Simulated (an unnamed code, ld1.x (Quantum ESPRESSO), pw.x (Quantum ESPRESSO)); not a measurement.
gold: does the PAW potential hold in the solid?

```json
{
 "Element": "Au (Z = 79)",
 "Generator": "ld1.x (Quantum ESPRESSO) 7.5",
 "Type": "PAW",
 "Functional": "PBE",
 "Relativity": "scalar-relativistic",
 "Frozen core": "[Xe] 4f14",
 "Valence charge": "11",
 "Reference configuration": "5d10 6s1 6p0",
 "Partial waves": "6s (bound): rcut 2.00, rcutus 2.30 bohr; 6s channel at 0.65 Ry: rcut 2.00, rcutus 2.30 bohr; 6p (bound, empty): rcut 3.20, rcutus 3.40 bohr; 6p channel at 0.35 Ry: rcut 3.20, rcutus 3.40 bohr; 5d (bound): rcut 1.85, rcutus 2.05 bohr; 5d channel at 0.25 Ry: rcut 1.85, rcutus 2.05 bohr",
 "Local potential": "all-electron potential smoothed inside 2.40 bohr (lloc = -1)",
 "Core correction": "Bessel-smoothed model core inside 1.60 bohr",
 "Augmentation charge": "PSQ, inside the norm-conserving radii"
}
```

Atomic tests: cutoffs needed: 30 Ry and 45 Ry (the cutoffs (Ry, on a coarse ladder) from which the occupation-weighted sum of valence levels, in a spherical-Bessel basis at the reference potential, stays within 10 and 1 mRy of its value at 400 Ry); ghost test: no extra level below or beside the all-electron valence levels (s, p, d, f tested) (spherical-Bessel basis up to 400 Ry, 20 bohr box); largest excitation error: -636 meV (all-electron minus pseudo) for 5d7 6s0 6p0, out of 7 test configurations.

Crystal test: fcc Au in pw.x 7.5, no spin, 14³ k-points, Fermi–Dirac smearing 0.01 Ry, cutoffs 55/440 Ry. The reference is all-electron LAPW (unnamed code) with the same functional, mesh and smearing; V0 and B0 come from Birch–Murnaghan fits to the pressures at five volumes. Errors are pseudo minus all-electron; Δ is the rms difference of the E(V) curves that follow from these fits, minima aligned, over ±6 % about the mean V0. Mesh and smearing are coarse, so the numbers serve the comparison and aren't converged zero-temperature values; the lattice is a test structure that the element need not adopt.

All-electron: a0 = 4.158 Å (V0 = 17.97 Å³/atom), B0 = 139.3 GPa.

Problem. How far does the potential miss the all-electron equation of state?

Solution. mean pressure error (GPa): +1.26; a0 (Å): 4.170; a0 error (%): +0.30; B0 error (%): +0.3; Δ (meV/atom): 5.1. The largest radius (3.40 bohr) exceeds half the bond length (2.79 bohr), so the spheres overlap, which is one possible source of error among others.

| V (Å³/atom) | P all-electron (GPa) | P pseudo (GPa) |
| --- | --- | --- |
| 17.249 | 6.44 | 8.14 |
| 17.703 | 2.17 | 3.62 |
| 18.157 | -1.41 | -0.18 |
| 18.611 | -4.40 | -3.35 |
| 19.065 | -6.89 | -6.00 |

Problem. At the middle volume, how do free energy and pressure move when the wave cutoff is lowered (ecutrho held at 440 Ry)?

Solution.

```
cutoff (Ry)  shift of F (meV/atom)  shift of P (GPa)
         25                 +140.9             -8.62
         33                  +63.2             -1.06
         44                   +3.3             -0.26
```

The run at the middle volume (104 k-points, 10 iterations) took about 20 s on one core of a shared host (Neoverse-V2, 96 threads, 371 GiB, load 10).
